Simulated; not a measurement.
N started on an O site next to an O vacancy in monoclinic HfO2, 95 atoms, charge +2

Level of theory: DFT, PBEsol, PAW, plane waves.

Command:

```sh
dft run in.yaml --threads 8 --pin off --max-ram 118750MiB --runs-dir r --events-out ev --progress --plain --backend cuda --devices 0, --max-vram 170GiB
```

The input less its lattice and atoms (starting moments on atoms near the defect: 3 μB in all):

```yaml
crystal:
  symmetry: { detect: false }
kpoints:
  mp_grid: { grid: [1, 1, 1], shift: [0.25, 0.25, 0.25] }
hamiltonian:
  xc: pbesol
total_charge: 2
magnetization:
  spin_polarized: true
scf:
  occupations: { method: fermi_dirac, width: 0.01 }
relax:
  f_tol: 0.03
  max_steps: 80
  escape_saddle: false
  adjacent_minimum: "off"
output:
  forces: true
  eigenvalues: true
  populations: true
  charged_corrections: { epsilon: 18 }
```

Start:

```
Hf O N
1.0
    10.19203    0.00000   -0.02812
     0.00000   10.35305    0.00000
    -1.73065    0.00000   10.39827
Hf O N
32 62 1
Direct
  0.13752 0.01961 0.10622
  0.13598 0.02181 0.60387
  0.13704 0.51858 0.10588
  0.14277 0.52278 0.60526
  0.63877 0.02031 0.10518
  0.63901 0.01920 0.60621
  0.63809 0.52368 0.10212
  0.63703 0.52080 0.60472
  0.36056 0.27033 0.14788
  0.36195 0.26958 0.64752
  0.36053 0.77216 0.14595
  0.36106 0.76951 0.64679
  0.85924 0.27503 0.14252
  0.85869 0.27020 0.64395
  0.86123 0.77005 0.14738
  0.86379 0.77321 0.64775
  0.35880 0.47880 0.39684
  0.35915 0.48033 0.89564
  0.36247 0.97998 0.39576
  0.36101 0.97716 0.89845
  0.86390 0.47736 0.39720
  0.86385 0.47982 0.89616
  0.86013 0.97885 0.39613
  0.86218 0.97995 0.89565
  0.13963 0.22744 0.35398
  0.13926 0.23213 0.85226
  0.13828 0.73114 0.35250
  0.14078 0.72723 0.85196
  0.63449 0.22799 0.35442
  0.64373 0.23134 0.85370
  0.63902 0.72694 0.35456
  0.63923 0.73093 0.85250
  0.03664 0.17065 0.17323
  0.03865 0.16913 0.67020
  0.03483 0.66782 0.17303
  0.03605 0.67106 0.67097
  0.53681 0.16678 0.16977
  0.53373 0.16654 0.67214
  0.53450 0.67174 0.16742
  0.53625 0.66624 0.67007
  0.46483 0.42256 0.07641
  0.46251 0.91938 0.08345
  0.46183 0.91859 0.57981
  0.96178 0.41588 0.08339
  0.96514 0.42083 0.57563
  0.96865 0.92299 0.08251
  0.96003 0.91727 0.57923
  0.46787 0.33037 0.33213
  0.46469 0.33007 0.82979
  0.46579 0.82585 0.32918
  0.46277 0.83114 0.83040
  0.96453 0.33349 0.33214
  0.96638 0.32988 0.82633
  0.95902 0.83172 0.32759
  0.96467 0.83300 0.83095
  0.03630 0.08198 0.41957
  0.03608 0.08110 0.91974
  0.03571 0.58092 0.42002
  0.03372 0.57898 0.92046
  0.53543 0.07856 0.42283
  0.53830 0.08319 0.92074
  0.53497 0.58026 0.42069
  0.53707 0.58330 0.91941
  0.22444 0.37775 0.24080
  0.22768 0.37839 0.73994
  0.22010 0.88131 0.24215
  0.22225 0.88165 0.73898
  0.72400 0.37748 0.24169
  0.72417 0.38123 0.74235
  0.72036 0.88044 0.23959
  0.72154 0.88075 0.74150
  0.27666 0.12996 0.00424
  0.27665 0.12842 0.51029
  0.27455 0.63109 0.01151
  0.27493 0.62991 0.51174
  0.77839 0.12995 0.01098
  0.77902 0.12669 0.50843
  0.78114 0.62912 0.01231
  0.77682 0.62973 0.50823
  0.27490 0.11962 0.26414
  0.27744 0.12238 0.76296
  0.27531 0.62103 0.26012
  0.27500 0.62001 0.75910
  0.77818 0.12104 0.25816
  0.77988 0.12028 0.76088
  0.77682 0.62154 0.25801
  0.77698 0.61878 0.75997
  0.21967 0.37126 0.99114
  0.22514 0.87412 0.48762
  0.22161 0.86940 0.98721
  0.72221 0.37239 0.48740
  0.72250 0.37212 0.99023
  0.72257 0.87300 0.49250
  0.72735 0.87353 0.98991
  0.46507 0.41882 0.58132
```

Steps:

| step | energy less the first (eV) | largest force component (eV/Å) |
| --- | --- | --- |
| start | 0.000 | 3.523 |
| 1 | -3.074 | 1.091 |
| 2 | -3.450 | 0.509 |
| 3 | -3.545 | 0.183 |
| 4 | -3.567 | 0.075 |
| 5 | -3.570 | 0.040 |
| 6 | -3.570 | 0.039 |
| 7 | -3.571 | 0.010 |

End:

```xyz
95
Lattice="10.1920 0.0000 -0.0281 0.0000 10.3531 0.0000 -1.7307 0.0000 10.3983" Properties=species:S:1:pos:R:3 pbc="T T T"
Hf    1.2606    0.1833    1.0505
Hf    0.3406    0.2293    6.2681
Hf    1.2254    5.3950    1.0812
Hf    0.3005    5.5020    6.3405
Hf    6.3309    0.2213    1.0582
Hf    5.4848    0.2150    6.2678
Hf    6.3203    5.4041    1.0782
Hf    5.4706    5.3970    6.2692
Hf    3.4413    2.7952    1.5143
Hf    2.6163    2.6930    6.8781
Hf    3.4449    7.9893    1.4973
Hf    2.5575    7.9968    6.7098
Hf    8.4995    2.8226    1.4877
Hf    7.6602    2.8080    6.7005
Hf    8.5348    7.9800    1.4831
Hf    7.6302    8.0092    6.7047
Hf    3.1561    5.0752    3.9821
Hf    2.1271    4.9696    9.3197
Hf    3.0329   10.1142    4.0938
Hf    2.1517   10.1243    9.3098
Hf    8.0963    4.9581    4.1018
Hf    7.2285    4.9683    9.3030
Hf    8.0886   10.1262    4.0871
Hf    7.2303   10.1242    9.2993
Hf    0.7371    2.2719    3.5392
Hf   -0.0917    2.3628    8.8824
Hf    0.7929    7.5544    3.6654
Hf   -0.0673    7.5670    8.9080
Hf    5.9161    2.3581    3.6727
Hf    5.0787    2.3667    8.9075
Hf    5.9554    7.5843    3.6436
Hf    5.0245    7.5357    8.8723
O     0.0379    1.6904    1.7498
O    -0.8111    1.7384    6.9773
O     0.0577    6.9038    1.7825
O    -0.8244    6.9425    7.0015
O     5.1758    1.7666    1.7470
O     4.3632    1.7803    6.9704
O     5.1862    6.9546    1.7512
O     4.2737    6.8881    6.9307
O     4.5538    4.3826    0.8698
O     4.5941    9.5326    0.8219
O     3.7001    9.5661    6.0391
O     9.7043    4.3121    0.8026
O     8.8643    4.3118    5.9906
O     9.7068    9.4915    0.7951
O     8.8168    9.5158    6.0093
O     4.1913    3.4330    3.4322
O     3.2903    3.3874    8.7225
O     4.1725    8.6045    3.4293
O     3.2915    8.5866    8.6068
O     9.2908    3.4352    3.4077
O     8.3851    3.4433    8.5958
O     9.2414    8.5759    3.4143
O     8.3825    8.6094    8.6018
O    -0.3580    0.7794    4.3409
O    -1.2292    0.8430    9.5727
O    -0.3270    5.9792    4.3914
O    -1.2325    6.0270    9.5851
O     4.7327    0.8490    4.3662
O     3.8924    0.8229    9.5336
O     4.8441    6.0062    4.2980
O     3.8624    6.0016    9.5573
O     1.8408    3.9276    2.6140
O     1.0113    3.9261    7.5954
O     1.8719    9.0920    2.4882
O     0.9888    9.1001    7.6824
O     6.9747    3.9274    2.4938
O     6.0698    3.9316    7.6817
O     6.9682    9.1078    2.4729
O     6.0728    9.0940    7.6766
O     2.8085    1.3433    0.0898
O     1.8267    1.5981    5.2767
O     2.7996    6.5182    0.0952
O     1.9283    6.4626    5.2831
O     7.9065    1.3435    0.0886
O     7.0406    1.3362    5.2799
O     7.8893    6.5100    0.0812
O     7.0439    6.5148    5.2988
O     2.3772    1.2249    2.6710
O     1.4752    1.2187    7.9119
O     2.3667    6.4780    2.6575
O     1.4836    6.4511    7.9132
O     7.4678    1.2530    2.6818
O     6.6175    1.2454    7.8874
O     7.4795    6.4263    2.6863
O     6.5825    6.4270    7.8744
O     0.5570    3.8397   10.2987
O     1.4484    9.0351    5.0838
O     0.5762    9.0212   10.2910
O     6.5218    3.8444    5.0952
O     5.6625    3.8475   10.2977
O     6.5187    9.0265    5.0857
O     5.6590    9.0130   10.2759
N     3.4540    4.3612    5.9217
```

The run converged.

Time: 14 s of wall time on one NVIDIA GB200 with 8 processor threads, on a host shared with other runs; peak host memory 2.3 GiB.

**Question.** How much energy did the relaxation gain, and which atom moved most?

**Answer.** 3.57 eV in 7 steps, from a start with small random displacements; atom 95 (N) moved 0.30 Å, the median atom 0.04 Å (drift of the whole cell removed).

The moment started at 3 μB and ended at 1.0 μB; no other spin state is shown. The one k point has no symmetry partners, which can distort the end along one axis.
